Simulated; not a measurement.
An input:

```yaml
crystal:
  lattice:
    - [3.055567283, 0.0, 0.0]
    - [-1.5277836415, 2.6461988901, 0.0]
    - [0.0, 0.0, 4.942813339]
  atoms:
    - { symbol: Ag, position: [0.3333333333, 0.6666666667, 0.25] }
    - { symbol: Ag, position: [0.6666666667, 0.3333333333, 0.75] }
hamiltonian:
  xc: revpbe
  pseudopotentials:
    kind: paw
    paw:
      Ag: "pseudopotentials/Ag.paw"
basis:
  ecutwfc: 420
  fft_grid_basis: typed
kpoints:
  mp_grid: { grid: [14, 14, 8], shift: [0, 0, 0] }
magnetization:
  spin_polarized: false
scf:
  occupations: { method: fermi_dirac, width: 0.1 }
  lower_state_search: "off"
output:
  stress: true
```

Terminal output

```
Engine: dft, aarch64-unknown-linux-gnu
Pseudopotentials: kind: paw
Pseudopotential: Ag, paw, valence charge 19, recommended cutoff 420 eV (normal) 
Functional definition: revPBE
  parameter kappa = 1.245
  parameter beta = 0.06672455060314922
  exchange = pbe_x(kappa = kappa, mu = beta*pi^2/3)
  correlation = pbe_c(beta = beta)
Crystal: 2 atoms, lattice volume = 39.966 Å³
Basis set: ecut = 420 eV, 785 PW (Γ)
Bands: 23, of which v1, the nominal top of the filled ones, is band 19 counted from 1 (18 counted from 0)
Symmetry: 24 space group operations
Space group: P63/mmc (ITA 194), of the structure as read, at distance tolerance 3.4e-5 Å
k-points: 120 of 1568
Non-local potential: Ag, projectors of the file, l = 0: 3, l = 1: 2, l = 2: 2, l = 3: 1
PAW form: soft (Blöchl's): semilocal exchange-correlation on the pseudo side does not see the compensation charge
PAW frozen core: Ag, regenerated for the run's functional, and the local potential with it (the file was generated under x = pbe(κ = 0.804, μ = 0.2195149727645171), c = pbe(β = 0.06672455060314922))
PAW one-centre angular grid: Ag, 590 points (default); XC on 64 Gauss nodes
Initial density: superposition of atomic densities (neutral atoms: chi_scale 0, normalization atom), corrected by the library's trained network
Initial wavefunctions: pseudopotential atomic-orbital guess
Functional: x = revpbe(κ = 1.245, μ = 0.2195149727645171), c = pbe(β = 0.06672455060314922)
SCF iter   1: F=—  HF=-15192.429778 eV  |F-HF|=—  |Δ(HF+E_count)|=         —  Δρ=3.68e-3  dr2=5.09e-3  ethr=1.77e-3  ⟨swp⟩=4.7  Hψ=10195  notcnv=0
SCF iter   2: F=—  HF=-15192.429236 eV  |F-HF|=—  |Δ(HF+E_count)|=   5.42e-4  Δρ=1.25e-3  dr2=4.59e-4  ethr=1.34e-5  ⟨swp⟩=2.7  Hψ=5123  notcnv=0
SCF iter   3: F=—  HF=-15192.429255 eV  |F-HF|=—  |Δ(HF+E_count)|=   1.93e-5  Δρ=5.33e-4  dr2=5.72e-5  ethr=1.21e-6  ⟨swp⟩=2.3  Hψ=3626  notcnv=0
SCF iter   4: F=—  HF=-15192.429279 eV  |F-HF|=—  |Δ(HF+E_count)|=   2.36e-5  Δρ=7.28e-5  dr2=1.37e-6  ethr=1.50e-7  ⟨swp⟩=2.3  Hψ=4537  notcnv=0
SCF iter   5: F=—  HF=-15192.429280 eV  |F-HF|=—  |Δ(HF+E_count)|=   7.74e-7  Δρ=2.06e-5  dr2=1.55e-7  ethr=3.60e-9  ⟨swp⟩=2.0  Hψ=4145  notcnv=0
SCF iter   6: F=-15192.429280 eV  HF=-15192.429280 eV  |F-HF|=1.86e-9  |Δ(HF+E_count)|=   7.14e-9  Δρ=4.11e-6  dr2=8.13e-9  ethr=2.63e-10  ⟨swp⟩=4.0  Hψ=9092  notcnv=0
SCF 1 converged in 6 iterations: F = -15192.429280 eV  dr2 = 8.13e-9
SCF converged after 6 iterations
Free energy (F): -15192.429280 eV
Harris-Foulkes:  -15192.429280 eV  (|F-HF|=1.86e-9)
Internal energy: -15192.410593 eV  (E = F + TS)
E sigma→0 (E₀):  -15192.419936 eV
Entropy (-TS):   -0.018687 eV (-9.343 meV/atom)
Fermi energy:    14.170735 eV
--- Per-component energies (eV) ---
  E_band       = -574.833313
  E_kinetic    = 1052.123326
  E_local      = -4878.557382  (includes V_loc(G=0)·N_el)
  E_nonlocal   = 159.742461
  E_hartree    = 2191.516961
  E_xc         = -368.312130
  E_vxc        = -467.098718  (∫ρ·V_xc dr)
  E_paw        = -7816.266924  (= ΣΔE_a)
  E_vpaw       = -824.083100  (= ΣTr[D̂ρ^β])
  E_aug_tail   = 0.000626  (compensation charges beyond the density's cutoff)
  E_ewald      = -5532.498612
  E_core_change = -0.158919  (= ΣΔE_core)
  E_smearing   = -0.018687  (= −TS)
  E_closure    = 0.000000  (closes the sum)
  Σ components = -15192.429280   (vs F -15192.429280, Δ=0.00e0)
--- Stress (GPa, compression-positive) ---
       -4.965596      -0.000000       0.000000
       -0.000000      -4.965596       0.000000
        0.000000       0.000000      -4.544172
  P = ⅓ Tr σ = -4.8251 GPa (-48.251 kbar)
```

The revPBE equation of state behind this (2 atoms in its input) took 2 s of wall time on 2 threads (processor not recorded). The program was a development build.
